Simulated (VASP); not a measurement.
A run of VASP 6.6.1 is set up as follows.

INCAR

```
SYSTEM = Si6Mo
  PREC = Accurate
  ENCUT = 520
  EDIFF = 1E-6
  ISMEAR = 0
  SIGMA = 0.1
  LREAL = .False.
  LASPH = .True.
  NELM = 80
  ALGO = Normal
  ISIF = 2
  LWAVE = .False.
  LCHARG = .True.
  GGA = PE
  LELF = .True.
  LVHAR = .True.
  NBANDS = 28
```

Contents of KPOINTS:

```
Automatic mesh
0
Gamma
  4 4 4
  0 0 0
```

Contents of POSCAR:

```
Si6Mo
1.0
    0.0000000000      3.9226479500      3.9226479500
    3.9226479500      0.0000000000      3.9226479500
    3.9226479500      3.9226479500      0.0000000000
Si Mo
6 1
Direct
    0.7368433200      0.2631566800      0.2631566800
    0.2631566800      0.7368433200      0.7368433200
    0.2631566800      0.7368433200      0.2631566800
    0.7368433200      0.2631566800      0.7368433200
    0.2631566800      0.2631566800      0.7368433200
    0.7368433200      0.7368433200      0.2631566800
    0.5000000000      0.5000000000      0.5000000000
```

Potentials or basis: VASP PAW PBE potentials, release 64 (Si, Mo_sv).

Run with:

```console
$ cat potpaw_PBE.64/Si/POTCAR potpaw_PBE.64/Mo_sv/POTCAR > POTCAR
$ mpirun -np 1 vasp_std > vasp.out
```

Task: Estimate the pressure.

Result: 66.8 GPa.

Task: Estimate the band gap on the k mesh.

Result: None (metal or under the smearing width).

Task: What does it give for the largest force?

Result: 17.980 eV/Å.

Forces in eV/Å, atoms in the order of the input:
```
Si  -17.980   0.000   0.000
Si   17.980   0.000   0.000
Si    0.000 -17.980   0.000
Si    0.000  17.980   0.000
Si    0.000   0.000 -17.980
Si    0.000   0.000  17.980
Mo    0.000   0.000   0.000
```

Caveat: the pressure on the cell as given is tens of GPa; forces of over 1 eV/Å show positions far from the minimum, so gaps and moduli don't describe the material at rest.

Time and hardware: the PBE single point behind this (7 atoms in its input) took 80 s (wall time) on one MPI rank of Intel Xeon Platinum 8175M (Skylake/Cascade Lake). The host was shared, so the time is rough.
